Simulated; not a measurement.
Theory: DFT PBE, scalar-relativistic, plane waves, PAW. All cells share a 420 eV cutoff and Γ-centred k meshes spaced about 0.3 Å⁻¹ or finer (0.25 for metals, 2π included). No spin polarisation.

All energies are static (0 K, no zero-point motion).

Two forms of MgBF2 were relaxed alike.

1.

```yaml
crystal:
  lattice:
    - [2.66409, -1.53861, 0.00000]
    - [2.66409, 1.53861, 0.00000]
    - [-0.11909, 0.00000, 6.93939]
  atoms:
    - { symbol: Mg, position: [0.95530, 0.95530, 0.24572] }
    - { symbol: B, position: [0.62739, 0.62739, 0.49378] }
    - { symbol: F, position: [0.63164, 0.63164, 0.68260] }
    - { symbol: F, position: [0.28567, 0.28567, 0.11115] }
```

2.

```yaml
crystal:
  lattice:
    - [2.82634, 0.00000, 0.00000]
    - [0.00000, 6.80932, 0.00000]
    - [0.00000, 0.00000, 5.77181]
  atoms:
    - { symbol: Mg, position: [0.25000, 0.00000, 0.24857] }
    - { symbol: Mg, position: [0.75000, 0.00000, 0.75143] }
    - { symbol: B, position: [0.25000, 0.50000, 0.60661] }
    - { symbol: B, position: [0.75000, 0.50000, 0.39339] }
    - { symbol: F, position: [0.75000, 0.33010, 0.25232] }
    - { symbol: F, position: [0.25000, 0.66990, 0.74768] }
    - { symbol: F, position: [0.25000, 0.33010, 0.74768] }
    - { symbol: F, position: [0.75000, 0.66990, 0.25232] }
```

**Question.** Which is lower in energy, and by how much?

**Answer.** Cell 1 is lower, by 68 meV/atom. Cell 1 has space group Cm (No. 8), 14.2 Å³/atom and no gap on its mesh; cell 2 has space group Pmma (No. 51), 13.9 Å³/atom and no gap. Counting F atoms around B and Mg (those within 1.25 times the shortest such distance or 1.15 times the sum of covalent radii; the shortest distance is added where it is long for a bond), cell 1 has Mg 3, B 1 and cell 2 has Mg 4 from 2.7 Å, B 2. Cell 2 holds B–B chains (shortest 1.87 Å); in cell 1 the shortest B–B distance is 3.08 Å. Both come from trial cells of a structure search, whose lowest cell (P-1, 11.0 Å³/atom) lies 0.41 eV/atom below the lower of the two.

No dispersion correction is applied, so the spacing and binding between layers, chains or molecules are poorly described (Cm), and this can change margins and order among such cells. In Cm an odd number of electrons in the primitive cell allows no gap without spin; a larger cell or a magnetic state could open one. Trial moments fell under 0.15 μB along the way in Cm and Pmma; another start might hold them. With atoms moved at random, cell 2 (by 160 meV/atom) fell into a lower structure. Cell 1 had no clear such test and can be a saddle point. Some types were kept out of the candidates beforehand, so the set may lack a known form.

Wall times with 4 to 8 atoms in the input, where recorded: PBE single point (4 runs), 18 to 42 s each; PBE cell relaxation (3 runs), 2.5 to 8.3 min each. They ran on one thread of Arm Neoverse V1. Launch command: `dft run input.yaml --threads 1 --pin off --max-ram 2560MiB --backend cpu --events-out ev --progress --plain --runs-dir out`. This isn't a like-for-like benchmark. The hosts were shared, and the program was a development build.
